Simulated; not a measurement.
# KAl3O: computed properties

Level of theory: DFT PBE, scalar-relativistic, plane waves, PAW.

Settings: cutoff 420 eV, Γ-centred mesh 8×8×8 on the computed 5-atom cell, Gaussian smearing of 0.10 eV; no spin polarisation.

The structure is relaxed at this level of theory with its symmetry kept, and needn't be the ground state of this composition.

Space group Pm-3m (No. 221), cubic, a = 4.673 Å. K is surrounded by 12 Al at 3.30 Å; Al has 2 O at 2.34 Å, 4 K at 3.30 Å and 8 Al at 3.30 Å; around O lie 6 Al at 2.34 Å.

| Property | Result |
| --- | --- |
| Volume per atom | 20.41 Å³ |
| Formation energy from the elements' standard states (uncorrected) | +0.071 eV/atom |
| Kohn–Sham band gap | none (metal) |
| Density of states at the Fermi level | 2.2 states/eV per cell |
| Orbital (Löwdin) character within 0.5 eV of the Fermi level | Al 3p 57 %, Al 3s 25 %, O 2p 13 %, unprojected 4 % |
| Bader charge by site (e) | K (1 in the cell) 0.57, Al (3 in the cell) 0.40, O (1 in the cell) -1.78 |

Another cell of KAl3O relaxed alike, in P4mm, lies 0.66 eV/atom lower, so this cell isn't the stable form at this level.

The cell was found from a structure generator's guess, not taken from experiment. Löwdin shares on free-atom orbitals overweight diffuse shells.

Wall times with 5 atoms in the input, where recorded: PBE cell relaxation (2 runs), 32 s to 1.7 min each; PBE single point, 80 s. They ran on one thread of Intel Xeon at 2.5 GHz (Skylake/Cascade Lake). The times give a sense of scale, and aren't a controlled comparison. The hosts were shared, so the times are rough. The program was a development build.
